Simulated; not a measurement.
Cu Kα1 powder pattern (kinematic, no thermal factors).
| 2θ (°) | relative intensity |
| --- | --- |
| 10.19 | 85 |
| 20.46 | 24 |
| 29.03 | 21 |
| 30.84 | 40 |
| 30.90 | 13 |
| 35.77 | 100 |
| 41.51 | 64 |
| 41.60 | 31 |
| 42.86 | 13 |
| 42.90 | 11 |
| 46.71 | 13 |
| 51.53 | 10 |
| 52.63 | 12 |
| 52.71 | 1 |
| 60.16 | 20 |
| 60.23 | 38 |
| 61.20 | 5 |
| 61.30 | 9 |
| 64.25 | 5 |
| 64.38 | 1 |
| 68.16 | 4 |
| 69.13 | 9 |
| 69.16 | 6 |
| 69.23 | 2 |
| 72.01 | 27 |
| 72.13 | 13 |
| 75.80 | 19 |
| 76.70 | 5 |
| 76.85 | 1 |
| 79.56 | 3 |
| 83.12 | 6 |
| 84.06 | 1 |
| 84.16 | 1 |

The pattern is computed from a structure relaxed with DFT PBE, scalar-relativistic, plane waves, PAW. No spin polarisation. Its elements are Hf, N, Ti.

Problem. Give the structure.

Solution. HfTi₃N₄.
Space group P4/mmm (No. 123). a = 3.074 Å, b = 3.074 Å, c = 8.676 Å, α = 90.00°, β = 90.00°, γ = 90.00°
| atom | site | symmetry | x | y | z |
| --- | --- | --- | --- | --- | --- |
| Hf | 1a | 4/mmm | 0.0000 | 0.0000 | 0.0000 |
| Ti | 2h | 4mm | 0.5000 | 0.5000 | 0.2637 |
| Ti | 1b | 4/mmm | 0.0000 | 0.0000 | 0.5000 |
| N | 2g | 4mm | 0.0000 | 0.0000 | 0.2558 |
| N | 1d | 4/mmm | 0.5000 | 0.5000 | 0.5000 |
| N | 1c | 4/mmm | 0.5000 | 0.5000 | 0.0000 |

A pattern alone doesn't exclude other cells with like lines; this is the one computed.

The structure comes from a generated guess; another structure or a mixture of phases may lie lower.

Wall times with 8 atoms in the input, where recorded: PBE cell relaxation, 2.1 min; PBE single point, 3.1 min. They ran on one thread of Arm Neoverse V1. Launch command: `dft run input.yaml --threads 1 --pin off --max-ram 2560MiB --backend cpu --events-out ev --progress --plain --runs-dir out`. This isn't a like-for-like benchmark. The hosts were shared with other jobs. The program was a development build.
